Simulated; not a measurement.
**MnN (zincblende structure)**

Computed with an electronic-structure code (plane waves, PAW, 420 eV cutoff): PBE, scalar-relativistic, collinear spin, 12×12×12 k-mesh, Gaussian smearing of 0.05 eV. The datasets are the program's generated set soft_2.

```
CELL_PARAMETERS angstrom
0.00000 2.12489 2.12489
2.12489 0.00000 2.12489
2.12489 2.12489 0.00000
ATOMIC_POSITIONS crystal
Mn 0.00000 0.00000 0.00000
N 0.25000 0.25000 0.25000
```

The cell came from substitution into a structure type; no database entry of this phase was matched, which doesn't show that none exists.

The geometry is fixed. Moments are started on Mn in several ways. q is the propagation vector of an order in a doubled cell, in units of this cell's reciprocal vectors; doubled cells take an equivalent mesh or are counted from a ferromagnetic run in the same cell, unless said otherwise. Energies count from the first row, the state in which the cell was relaxed.

The starts:
- parallel, continued from the relaxation
- no spin polarisation
- antiparallel, q = (0, 0, 1/2)
- antiparallel, q = (0, 1/2, 1/2)
- small parallel moments

Which start ends lowest, and how far above it lies the solution without spin polarisation?

Lowest: antiparallel, q = (0, 1/2, 1/2). Without spin polarisation the energy is 4.5 meV/atom higher.

| start | largest typed moment (μB) | ΔE (meV/atom) | gap on the mesh (eV) | P (GPa) | final spin moments (μB) |
| --- | --- | --- | --- | --- | --- |
| parallel, continued from the relaxation | 0.05 | 0.0 | 0.06 | 0.0 | none |
| no spin polarisation | 0.00 | 0.0 | 0.06 | 0.0 | none |
| antiparallel, q = (0, 0, 1/2) | 4.00 | 2.4 | metal | 5.6 | Mn 1.02, -1.02 |
| antiparallel, q = (0, 1/2, 1/2) | 4.00 | -4.5 | metal | 6.5 | Mn 1.13, -1.13 |
| small parallel moments | 0.50 | 0.0 | 0.06 | 0.0 | none |

The moments vanished in: parallel, continued from the relaxation; small parallel moments.

The cell was relaxed in the state without moments. No parallel start was as large as the antiparallel ones, so a parallel magnetic state may have been missed.

The atoms aren't at rest in: antiparallel, q = (0, 0, 1/2) (forces up to 0.17 eV/Å), so relaxing would lower that row.

Without spin polarisation the pressure is 6.5 GPa lower than in the lowest state, so the magnetic solution wants the larger cell.

Without a U such compounds often come out with 3d moments too small and a gap closed that the real crystal has.

Only orders that fit these small cells were tried, so the real crystal's order may be another.

 A gap on the mesh alone may be smaller, or close, between its points.

Run times: 6 of the runs behind this (inputs of 2 to 4 atoms) took 0.97 to 71 s of wall time each (median 13 s), on 2 threads of Arm Neoverse V2. Launch command: `dft run input.yaml --threads 2 --pin off --max-ram 2662MiB --backend cpu --events-out ev --progress --plain --runs-dir out`. The hosts were shared, so the times are rough. The program was a development build.
